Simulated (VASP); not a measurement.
Crystal: Mn3Sn2Cl.

```
Mn Sn Cl
1.0
     6.16517    0.00000    0.00000
    -3.08259    5.33920    0.00000
     0.00000    0.00000    3.50538
Mn Sn Cl
3 2 1
Cartesian
  3.0826 0.0000 1.7527
  1.5413 2.6696 1.7527
  -1.5413 2.6696 1.7527
  0.0000 3.5595 0.0000
  3.0826 1.7797 0.0000
  0.0000 0.0000 0.0000
```

The cell was built by a generator and needn't be a form met in nature.

| Quantity | Value |
| --- | --- |
| Program | VASP 6.6.1 |
| Task | relaxation of cell and atoms |
| Functional | PBEsol |
| Potentials or basis | VASP PAW PBE potentials, release 64 (Mn_pv, Sn_d, Cl) |
| Cutoff | 600 eV |
| k mesh | 4 × 4 × 6 |
| Occupations | gaussian, width 0.05 eV |
| Spin | collinear spin, ferromagnetic start |
| Starting moments | [4.0, 4.0, 4.0, 0.0, 0.0, 0.0] μB |

At the start: pressure 12.7 GPa; volume 19.23 Å³/atom.

How do energy, volume and symmetry change on relaxing?

Over 15 steps the energy falls by 251.7 meV/atom and the volume is 19.45 Å³/atom (+1.2 %); space group P6/mmm (No. 191, to 0.05 Å); moment 10.25 μB per cell.

Step by step:
| step | energy change (eV) | largest force (eV/Å) | pressure (GPa) | volume (Å³) |
| --- | --- | --- | --- | --- |
| 1 | 0.0000 | 0.0000 | 12.74 | 115.39 |
| 2 | -0.6890 | 0.0000 | -4.48 | 142.60 |
| 3 | -0.8039 | 0.0000 | -0.88 | 133.78 |
| 4 | -0.8042 | 0.0000 | -1.23 | 134.43 |
| 5 | -0.9049 | 0.0000 | -1.36 | 132.63 |
| 6 | -1.1439 | 0.0000 | -2.82 | 126.72 |
| 7 | -1.4299 | 0.0000 | 1.78 | 112.94 |
| 8 | -1.4719 | 0.0000 | -1.28 | 119.63 |
| 9 | -1.5097 | 0.0000 | -0.33 | 117.16 |
| 10 | -1.5098 | 0.0000 | -0.15 | 116.77 |
| 11 | -1.5092 | 0.0000 | 0.44 | 116.06 |
| 12 | -1.5101 | 0.0000 | 0.06 | 116.50 |
| 13 | -1.5101 | 0.0000 | 0.12 | 116.48 |
| 14 | -1.5101 | 0.0000 | 0.10 | 116.49 |
| 15 | -1.5102 | 0.0000 | -0.03 | 116.73 |

Final structure:
```
Mn Sn Cl
1.0
     5.53088    0.00000    0.00000
    -2.76544    4.78988    0.00000
     0.00000    0.00000    4.40611
Mn Sn Cl
3 2 1
Direct
  0.50000 0.00000 0.50000
  0.50000 0.50000 0.50000
  0.00000 0.50000 0.50000
  0.33333 0.66667 0.00000
  0.66667 0.33333 0.00000
  0.00000 0.00000 0.00000
```

Caveat: the PAW data sets were made with another functional, which shifts forces and pressure a little; only a ferromagnetic start was run, and an antiferromagnetic order may lie lower in energy.

Timing: the PBEsol cell relaxation behind this (6 atoms in its input) needed 44 min (wall time) on one MPI rank of Intel Xeon Platinum 8488C (Sapphire Rapids). Launch command: `mpirun -np 1 vasp_std > vasp.out`. The host was shared with other jobs, which can slow a run.
